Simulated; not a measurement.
**YSi (CsCl type): other levels of theory at one geometry**

How much do the gap and the pressure of YSi (CsCl type) depend on the functional and spin–orbit coupling? This structure was made by substitution into a known type, so it needn't be the compound's stable form.

Program: an electronic-structure code. Level of theory: DFT at several levels, plane waves, PAW. These are calculated values, not measurements.

2 further runs of the same task are left out: 1 that didn't finish, 1 set aside as unsound or not needed. Runs told in other sessions of the task aren't counted.

### Step 1. Starting point

Symmetry: Pm-3m, No. 221, cubic system. The conventional cell has a = 3.540 Å, b = 3.540 Å, c = 3.540 Å, α = 90.00°, β = 90.00°, γ = 90.00°. Y (site symmetry m-3m) is surrounded by 8 Si at 3.07 Å. Si (site symmetry m-3m) has 8 Y at 3.07 Å in its first shell of neighbours.

As a file:

```cif
data_structure
_symmetry_space_group_name_H-M 'Pm-3m'
_symmetry_Int_Tables_number 221
_cell_length_a 3.5404
_cell_length_b 3.5404
_cell_length_c 3.5404
_cell_angle_alpha 90.000
_cell_angle_beta 90.000
_cell_angle_gamma 90.000
_cell_volume 44.38
loop_
_atom_site_label
_atom_site_type_symbol
_atom_site_symmetry_multiplicity
_atom_site_Wyckoff_symbol
_atom_site_fract_x
_atom_site_fract_y
_atom_site_fract_z
_atom_site_occupancy
Y1 Y 1 a 0.00000 0.00000 0.00000 1
Si1 Si 1 b 0.50000 0.50000 0.50000 1
```

An earlier run at PBE left this cell at 22.188 Å³/atom and 0.00 GPa (10×10×10 mesh), no gap.

Levels to run: PBE+SOC; r²SCAN; PBEsol; LDA. Hardware: 2 threads of Arm Neoverse V2, shared host.

### Step 2. PBE+SOC

Contents of input.yaml:

```yaml
crystal:
  lattice:
    - [3.5403574092, 0.0, 0.0]
    - [0.0, 3.5403574092, 0.0]
    - [0.0, 0.0, 3.5403574092]
  atoms:
    - { symbol: "Y", position: [0.0, 0.0, 0.0] }
    - { symbol: Si, position: [0.5, 0.5, 0.5] }
basis:
  ecutwfc: 420
  ecutrho_ratio: 4
kpoints:
  mp_grid: { grid: [10, 10, 10] }
hamiltonian:
  xc: pbe
scf:
  occupations: { method: gaussian, width: 0.05 }
output:
  forces: true
  stress: true
  eigenvalues: true
  populations: true
  dos: { projected: true, de: 0.02 }
  write_density: true
  write_potential: true
  elf: true
  volumetric_format: npy
magnetization:
  noncollinear: true
  spin_orbit: true
```

Run with:

```
> dft run input.yaml --threads 2 --pin off --max-ram 2662MiB --backend cpu --events-out ev --progress --plain --runs-dir out
```

Further steps of the session: r²SCAN; PBEsol; LDA.

What does the calculation give? Wanted: for each run, pressure.

The runs gave:

| level | mesh | gap on the mesh (eV) | pressure (GPa) | time |
| --- | --- | --- | --- | --- |
| PBE | 10×10×10 | metal | 0.0 | 6.7 s* |
| LDA | 10×10×10 | metal | -4.7 | 1.1 s |
| PBEsol | 10×10×10 | metal | -2.7 | 1.1 s |
| PBE+SOC | 10×10×10 | metal | 0.0 | 7 s* |
| r²SCAN | 10×10×10 | metal | 0.4 | 3.1 s |

Times are on 2 threads of Arm Neoverse V2, shared host. * Includes bands or densities of states.

The pressure runs from -4.7 GPa (LDA) to 0.4 GPa (r²SCAN); a negative pressure means that level wants a smaller cell, a positive one a larger cell. Every level gives a metal. Total energies of different levels have different zeros and can't be compared.
